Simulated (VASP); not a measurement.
# P: charged layer

P, sheet, 4 atoms in the cell. PBEsol; PAW potentials P (PBE set).

Vacuum (Å): 18; k-point spacing in the plane (1/Å): 0.1; Starting cell: layer relaxed first with the same functional; Charge step (e per cell): 0.1.

## Input

INCAR.step1:
```
SYSTEM = P
ALGO = Normal
EDIFF = 1E-6
ENCUT = 460
GGA = PS
ISMEAR = 0
KERNEL_TRUNCATION/IDIMENSIONALITY = 2
KERNEL_TRUNCATION/ISURFACE = 3
KERNEL_TRUNCATION/LCOARSEN = .FALSE.
KERNEL_TRUNCATION/LTRUNCATE = .TRUE.
KPAR = 4
LASPH = .TRUE.
LCHARG = .FALSE.
LREAL = .FALSE.
LWAVE = .FALSE.
NELM = 150
PREC = Accurate
SIGMA = 0.05
```

INCAR.step2, as INCAR.step1 but for:
```
+ NELECT = 19.9
```

INCAR.step3 changes the same tag again: NELECT = 19.95.

KPOINTS:
```
Automatic mesh
0
Gamma
  15 20 1
  0 0 0
```

POSCAR:
```
P
1.0
    4.4400646609      0.0000000000      0.0000000000
    0.0000000000      3.2855395855      0.0000000000
    0.0000000000      0.0000000000     20.1114175629
P
4
Direct
    0.0000000000      0.0000000000      0.4475069931
    0.1657840801      0.0000000000      0.5524930069
    0.6657840801      0.5000000000      0.4475069931
    0.5000000000      0.5000000000      0.5524930069
```

Commands (each step's output is kept before the next begins):
```
cat potpaw_PBE.64/P/POTCAR > POTCAR
cp INCAR.step1 INCAR
mpirun -np 4 vasp_std > vasp.out
rm WAVECAR CHG
cp INCAR.step2 INCAR
mpirun -np 4 vasp_std > vasp.out
rm WAVECAR CHG
cp INCAR.step3 INCAR
mpirun -np 4 vasp_std > vasp.out
```

## Result

Charged cells:

| charge (e per cell) | energy over the neutral cell (eV) | largest force component (eV/Å) |
|---|---|---|
| +0.100 | 0.4335 | 0.071 |
| +0.050 | 0.2308 | 0.047 |
| +0.000 | 0.0000 | 0.015 |

Limits: An infinite charged layer has no vacuum level far away: the truncated interaction sets the zero in the layer itself, so the energy per hole falls with the charge and equals the ionisation potential only at small charge.

VASP 6.6.1 took 206 s on 4 cores (Intel Xeon Platinum 8488C (Sapphire Rapids)), a shared host.
